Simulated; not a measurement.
A free-standing chair-type functionalised monolayer of CCHF was relaxed with 5 functionals in a PAW code, cell and atoms free, the symmetry of the start kept (meshes: PBE 12×12×1, r2SCAN 12×12×1, PBEsol 12×12×1, LDA 12×12×1, HSE06 9×9×1). No spin polarisation. The prototype was imposed, so other structures may be more stable.

The r2SCAN result:
```
C H F
1.0
     2.55564    0.00000    0.00000
    -1.27782    2.21325    0.00000
     0.00000    0.00000   29.29293
C H F
2 1 1
Direct
  0.33333 0.66667 0.35037
  0.66667 0.33333 0.33415
  0.33333 0.66667 0.38787
  0.66667 0.33333 0.28757
```
The sheet repeats along a and b alone.

The sheet's in-plane cell has a = 2.556 Å, b = 2.556 Å (γ = 120.0°), and its outermost atoms lie 2.94 Å apart along the normal. Around C lie 1 H at 1.10 Å and 3 C at 1.55 Å; around C lie 1 F at 1.36 Å and 3 C at 1.55 Å; around H lie 1 C at 1.10 Å; around F lie 1 C at 1.36 Å.

Q: What lattice does PBEsol give?

A: a = 2.554 Å; the area differs by -0.1 % from r2SCAN's. C is surrounded by 1 H at 1.11 Å and 3 C at 1.55 Å; C is surrounded by 1 F at 1.37 Å and 3 C at 1.55 Å; H is surrounded by 1 C at 1.11 Å (further sites aren't listed).

Q: What lattice does HSE06 give?

A: a = 2.551 Å; the area differs by -0.4 % from r2SCAN's. C is surrounded by 1 H at 1.10 Å and 3 C at 1.55 Å; C is surrounded by 1 F at 1.35 Å and 3 C at 1.55 Å; H is surrounded by 1 C at 1.10 Å (further sites aren't listed).

Q: Held at the r2SCAN cell, what mean stress do LDA and PBE find, and does its sign point to their own minimum?

A: Yes. LDA -2.89 N/m, and its relaxed area is -2.0 % from r2SCAN's; PBE +1.97 N/m, and its relaxed area is +1.4 % from r2SCAN's. Compression counts positive, so a positive stress asks for a larger cell.

Wall time of the runs with 4 atoms in the input: LDA single point, 3.6 s; PBE band structure, 5.8 s; LDA relaxation, 16 s; PBEsol relaxation, 18 s; PBE relaxation, 21 s; r2SCAN relaxation, 27 s; HSE06 relaxation, 5.8 min. They ran on 4 threads of Arm Neoverse N1. Launch command: `dft run input.yaml --threads 4 --pin off --max-ram 5529MiB --backend cpu --events-out ev --progress --plain --runs-dir out`. This isn't a like-for-like benchmark. The hosts were shared with other jobs. The program was a development build.
